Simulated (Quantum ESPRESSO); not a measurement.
# TbO (Fm-3m) in Quantum ESPRESSO: single point with PBE+U

Aim: the single point of TbO with PBE+U.

Program: Quantum ESPRESSO 7.5. These are calculated values, not measurements. Logs are shortened: lines on timing, memory, paths and dates and some standing lists are left out, and cuts for length are marked.

### Step 1. The structure

It takes space group Fm-3m (No. 225, cubic). Conventional cell: a = 4.677 Å, b = 4.677 Å, c = 4.677 Å, α = 90.00°, β = 90.00°, γ = 90.00°. Around Tb (site symmetry m-3m) lie 6 O at 2.34 Å. O (site symmetry m-3m) is surrounded by 6 Tb at 2.34 Å.

The cell comes from a database or a generator and needn't be the stable form of this composition.

### Step 2. Single point, PBE+U, collinear spin, ferromagnetic start

File pw.in:

```
&CONTROL
  calculation = 'scf'
  prefix = 'pwscf'
  outdir = './tmp'
  pseudo_dir = './pseudo'
  tprnfor = .true.
  tstress = .true.
  disk_io = 'nowf'
  verbosity = 'high'
/
&SYSTEM
  ibrav = 0
  nat = 2
  ntyp = 2
  ecutwfc = 50
  ecutrho = 396
  nbnd = 22
  occupations = 'smearing'
  smearing = 'gaussian'
  degauss = 0.00367493
  nspin = 2
  starting_magnetization(1) = 0.3158
  starting_magnetization(2) = 0
/
&ELECTRONS
  conv_thr = 8d-08
  electron_maxstep = 120
  mixing_beta = 0.3
  mixing_ndim = 12
/
ATOMIC_SPECIES
Tb   158.9254 Tb.paw.z_19.atompaw.wentzcovitch.v1.2.upf
O     15.9990 O.pbe-n-kjpaw_psl.0.1.UPF
CELL_PARAMETERS angstrom
   0.0000000000    2.3383845500    2.3383845500
   2.3383845500    0.0000000000    2.3383845500
   2.3383845500    2.3383845500    0.0000000000
ATOMIC_POSITIONS crystal
Tb     0.5000000000    0.5000000000    0.5000000000
O      0.0000000000    0.0000000000    0.0000000000
K_POINTS automatic
4 4 4 0 0 0
HUBBARD {ortho-atomic}
U Tb-4f 5.0
```

Potentials or basis: SSSP 1.3 efficiency PBE.

On the command line:

```bash
$ OMP_NUM_THREADS=1 pw.x -in pw.in > pw.out
```

pw.out:

```text
This program is part of the open-source Quantum ESPRESSO suite
     for quantum simulation of materials; please cite
         "P. Giannozzi et al., J. Phys.:Condens. Matter 21 395502 (2009);
         "P. Giannozzi et al., J. Phys.:Condens. Matter 29 465901 (2017);
         "P. Giannozzi et al., J. Chem. Phys. 152 154105 (2020);
     in publications or presentations arising from this work. More details at

     file Tb.paw.z_19.atompaw.wentzcovitch.v1.2.upf: wavefunction(s)  6S 0P 5D 0D 4F 0F renormalized
     file O.pbe-n-kjpaw_psl.0.1.UPF: wavefunction(s)  2P renormalized
     Message from routine setup:
     using ibrav=0 with symmetry is DISCOURAGED, use correct ibrav instead

     G-vector sticks info
     --------------------
     sticks:   dense  smooth     PW     G-vecs:    dense   smooth      PW
     Sum        1069     547    163                22995     8291    1411

     Using Slab Decomposition

     bravais-lattice index     =            0
     lattice parameter (alat)  =       6.2493  a.u.
     unit-cell volume          =     172.5736 (a.u.)^3
     number of atoms/cell      =            2
     number of atomic types    =            2
     number of electrons       =        25.00
     number of Kohn-Sham states=           22
     kinetic-energy cutoff     =      50.0000  Ry
     charge density cutoff     =     396.0000  Ry
     scf convergence threshold =      8.0E-08
     mixing beta               =       0.3000
     number of iterations used =           12  plain     mixing
     Exchange-correlation= SLA  PW   PBX  PBC
                           (   1   4   3   4   0   0   0)
     Hubbard projectors: ortho-atomic
     Hubbard parameters of DFT+U (Dudarev formulation) in eV:
     U(Tb-4f) =  5.0000

     Internal variables: lda_plus_u =T, lda_plus_u_kind = 0

     Internal variables: orbital_resolved =F, hub_pot_fix =F, apply_U = F

     celldm(1)=   6.249277  celldm(2)=   0.000000  celldm(3)=   0.000000
     celldm(4)=   0.000000  celldm(5)=   0.000000  celldm(6)=   0.000000

     crystal axes: (cart. coord. in units of alat)
               a(1) = (   0.000000   0.707107   0.707107 )
               a(2) = (   0.707107   0.000000   0.707107 )
               a(3) = (   0.707107   0.707107   0.000000 )

     reciprocal axes: (cart. coord. in units 2 pi/alat)
[... 1586 lines left out ...]
     1.0000   1.0000   1.0000   1.0000   1.0000   1.0000   1.0000   1.0000
     1.0000   0.0000   0.0000   0.0000   0.0000   0.0000   0.0000   0.0000
     0.0000   0.0000   0.0000   0.0000   0.0000   0.0000
[... 18 lines left out ...]
     occupation numbers
     1.0000   1.0000   1.0000   1.0000   1.0000   1.0000   1.0000   1.0000
     1.0000   0.0000   0.0000   0.0000   0.0000   0.0000   0.0000   0.0000
     0.0000   0.0000   0.0000   0.0000   0.0000   0.0000

     the Fermi energy is    20.0360 ev

!    total energy              =    -770.62186489 Ry
     total all-electron energy =      -879.468757 Ry
     estimated scf accuracy    <       0.00000001 Ry
     smearing contrib. (-TS)   =      -0.00014940 Ry
     internal energy E=F+TS    =    -770.62171549 Ry

     The total energy is F=E-TS. E is the sum of the following terms:
     one-electron contribution =     -84.83520222 Ry
     hartree contribution      =      65.23687142 Ry
     xc contribution           =     -33.61950316 Ry
     ewald contribution        =    -234.06802117 Ry
     Hubbard energy            =       0.05999740 Ry
     one-center paw contrib.   =    -483.39585776 Ry
      -> PAW hartree energy AE =     243.66060771 Ry
      -> PAW hartree energy PS =    -231.10076923 Ry
      -> PAW xc energy AE      =    -527.85160199 Ry
      -> PAW xc energy PS      =      31.89590575 Ry
      -> total E_H with PAW    =      77.79670990 Ry
      -> total E_XC with PAW   =    -529.57519940 Ry

     total magnetization       =     6.03 Bohr mag/cell
     absolute magnetization    =     6.09 Bohr mag/cell

     convergence has been achieved in  13 iterations

     Forces acting on atoms (cartesian axes, Ry/au):

     atom    1 type  1   force =    -0.00000000   -0.00000000    0.00000000
     atom    2 type  2   force =     0.00000000    0.00000000    0.00000000
     The non-local contrib.  to forces
     atom    1 type  1   force =     0.00000000   -0.00000000    0.00000000
     atom    2 type  2   force =    -0.00000000   -0.00000000   -0.00000000
     The ionic contribution  to forces
     atom    1 type  1   force =     0.00000000    0.00000000    0.00000000
     atom    2 type  2   force =     0.00000000    0.00000000    0.00000000
     The local contribution  to forces
     atom    1 type  1   force =    -0.00000000   -0.00000000   -0.00000000
     atom    2 type  2   force =     0.00000000    0.00000000    0.00000000
     The core correction contribution to forces
     atom    1 type  1   force =    -0.00000000   -0.00000000   -0.00000000
     atom    2 type  2   force =     0.00000000   -0.00000000    0.00000000
     The Hubbard contrib.    to forces
     atom    1 type  1   force =     0.00000000    0.00000000    0.00000000
     atom    2 type  2   force =    -0.00000000    0.00000000   -0.00000000
     The SCF correction term to forces
     atom    1 type  1   force =    -0.00000000   -0.00000000   -0.00000000
     atom    2 type  2   force =    -0.00000000   -0.00000000   -0.00000000

     Total force =     0.000000     Total SCF correction =     0.000000

     Computing stress (Cartesian axis) and pressure

          total   stress  (Ry/bohr**3)                   (kbar)     P=      659.99
   0.00448649   0.00000000  -0.00000000          659.99        0.00       -0.00
   0.00000000   0.00448649  -0.00000000            0.00      659.99       -0.00
  -0.00000000  -0.00000000   0.00448649           -0.00       -0.00      659.99

     kinetic stress (kbar)  23272.11      0.00      0.00
                                0.00  23272.11      0.00
                                0.00      0.00  23272.11

     local   stress (kbar)  13793.57     -0.00      0.00
                               -0.00  13793.57      0.00
                                0.00      0.00  13793.57

     nonloc. stress (kbar)  24109.31      0.00      0.00
                                0.00  24109.31      0.00
                                0.00      0.00  24109.31

     hartree stress (kbar)  18536.39      0.00      0.00
                                0.00  18536.39      0.00
                                0.00      0.00  18536.39

     exc-cor stress (kbar)  -8673.08     -0.00      0.00
                               -0.00  -8673.08      0.00
                                0.00      0.00  -8673.08

     corecor stress (kbar)   -372.75     -0.00     -0.00
                               -0.00   -372.75      0.00
                               -0.00      0.00   -372.75

     ewald   stress (kbar) -66508.03      0.00      0.00
                                0.00 -66508.03      0.00
                                0.00      0.00 -66508.03

     hubbard stress (kbar)  -3497.54     -0.00      0.00
                               -0.00  -3497.54     -0.00
                                0.00     -0.00  -3497.54

     DFT-D   stress (kbar)      0.00      0.00      0.00
                                0.00      0.00      0.00
                                0.00      0.00      0.00

     XDM     stress (kbar)      0.00      0.00      0.00
                                0.00      0.00      0.00
                                0.00      0.00      0.00

     dft-nl  stress (kbar)      0.00      0.00      0.00
                                0.00      0.00      0.00
                                0.00      0.00      0.00

     TS-vdW  stress (kbar)      0.00      0.00      0.00
                                0.00      0.00      0.00
                                0.00      0.00      0.00

     MDB     stress (kbar)      0.00      0.00      0.00
                                0.00      0.00      0.00
                                0.00      0.00      0.00

     3D-RISM stress (kbar)      0.00      0.00      0.00
                                0.00      0.00      0.00
                                0.00      0.00      0.00

=------------------------------------------------------------------------------=
   JOB DONE.
=------------------------------------------------------------------------------=
```

Run time: 46 s. Hardware: 1 thread of Arm Neoverse V1, shared host; peak memory 0.27 GiB.

Results:

```yaml
Free_energy: -10484.8446 eV
Pressure: 66.0 GPa
Band_gap_on_the_k_mesh: none (metal or under the smearing width)
Net_moment: 6.03 μB per cell
Absolute_moment: 6.09 μB per cell
Site_moments: Tb +5.90; O -0.02 μB
Valence_electrons_inside_the_program's_atomic_spheres: Tb 15.15; O 6.31
```

Levels at points of the mesh, in eV from the Fermi level:
Spin up:
| k point | band 13 | band 14 | band 15 | band 16 | band 17 | band 18 |
| --- | --- | --- | --- | --- | --- | --- |
| (0.00, 0.00, 0.00) | -4.07 | -4.07 | -4.07 | 0.19 | 0.73 | 0.73 |
| (0.00, 0.00, -0.50) | -6.93 | -6.93 | -6.46 | 2.18 | 4.42 | 4.42 |
| (0.00, -0.50, -0.50) | -5.21 | -4.40 | -4.40 | -2.85 | 4.02 | 5.51 |
Spin down:
| k point | band 5 | band 6 | band 7 | band 8 | band 9 | band 10 | band 11 | band 12 | band 13 | band 14 |
| --- | --- | --- | --- | --- | --- | --- | --- | --- | --- | --- |
| (0.00, 0.00, 0.00) | -20.60 | -5.00 | -5.00 | -5.00 | -3.68 | 0.64 | 1.35 | 1.35 | 1.35 | 1.65 |
| (0.00, 0.00, -0.50) | -17.76 | -8.01 | -6.82 | -6.82 | -3.40 | 1.52 | 1.69 | 1.69 | 2.01 | 2.01 |
| (0.00, -0.50, -0.50) | -20.64 | -4.92 | -4.86 | -4.86 | -3.29 | -2.42 | 1.63 | 1.82 | 1.82 | 2.07 |

Eigenvalues of the final occupation matrices:
```
   site  spin  trace                         eigenvalues
Tb 1 4f     1   6.82  0.96 0.97 0.97 0.97 0.98 0.98 0.98
Tb 1 4f     2   1.08  0.01 0.01 0.01 0.03 0.03 0.03 0.96
```

Caveat: the k mesh is coarse (spacing up to 0.58 Å⁻¹), so the values aren't converged; the magnetic or orbital state may not be the lowest; the pressure on the cell as given is tens of GPa; spin-orbit coupling is left out, which moves the levels of the heavy elements.
